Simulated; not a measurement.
Here is an unrelaxed guess for FeOsC6N6.

```xyz
14
Lattice="0.0000 5.0960 5.0960 5.0960 0.0000 5.0960 5.0960 5.0960 0.0000" Properties=species:S:1:pos:R:3 pbc="T T T"
Fe    5.0960    5.0960    5.0960
Os    0.0000    0.0000    0.0000
C     1.8960    5.0960    5.0960
C     5.0960    1.8960    5.0960
C     5.0960    5.0960    1.8960
C     8.2960    5.0960    5.0960
C     5.0960    8.2960    5.0960
C     5.0960    5.0960    8.2960
N     3.0660    5.0960    5.0960
N     5.0960    3.0660    5.0960
N     5.0960    5.0960    3.0660
N     7.1260    5.0960    5.0960
N     5.0960    7.1260    5.0960
N     5.0960    5.0960    7.1260
```

Theory: DFT PBE, scalar-relativistic, plane waves, PAW. Cutoff 420 eV; k points 4×4×4 on the computed 14-atom cell (Γ-centred); Gaussian smearing, width 0.10 eV; collinear spin from starting moments -4.0 -1.0 0.0 0.0 0.0 0.0 0.0 0.0 0.0 0.0 0.0 0.0 0.0 0.0 μB.

The zero of energy is the elements' standard structures at the same level (N₂ as a molecule); no fitted shifts are applied.

Question: How far from equilibrium is it?

Answer: The pressure is 4.8 GPa (it wants to expand), the largest force is 3.59 eV/Å, and the energy is +0.45 eV/atom against the elements. The shortest distance is 1.17 Å.

Question: Is it a good guess?

Answer: A fair one: relaxing gains about 0.16 eV/atom (the start's value is from the coarse mesh, so the gain is rough) in 10 ionic steps and ends at +0.29 eV/atom on the finer mesh. The symmetry stays Fm-3m (No. 225). The volume per atom shrinks by 1.1 %, from 18.9 to 18.7 Å³. The shortest distance stays 1.17 Å (C–N). Conventional cell: a = 10.155 Å. Around Fe lie 6 N at 1.88 Å; Os has 6 C at 2.03 Å; around C lie 1 N at 1.17 Å and 1 Os at 2.03 Å; N is surrounded by 1 C at 1.17 Å and 1 Fe at 1.88 Å.

The last run used collinear spin, a 6×6×6 mesh for its 14-atom cell and Gaussian smearing of 0.10 eV. Spin–orbit coupling, which can matter for Os, is left out. The reference form of C is held partly by dispersion forces, which this level lacks. The magnetic state reached may not be the lowest. The relaxation can't lower the symmetry of the start, and the grade says only how near the guess is to its own end. Symmetry constrained the relaxation, so the result can be a saddle point.

Wall time of the runs with 14 atoms in the input, where recorded: PBE single point, 26 s; PBE cell relaxation (2 runs), 95 s to 1.9 min each. They ran on one thread of Intel Xeon Platinum 8488C (Sapphire Rapids). Launch command: `dft run input.yaml --threads 1 --pin off --max-ram 2560MiB --backend cpu --events-out ev --progress --plain --runs-dir out`. The times give a sense of scale, and aren't a controlled comparison. The hosts were shared with other jobs. The program was a development build.
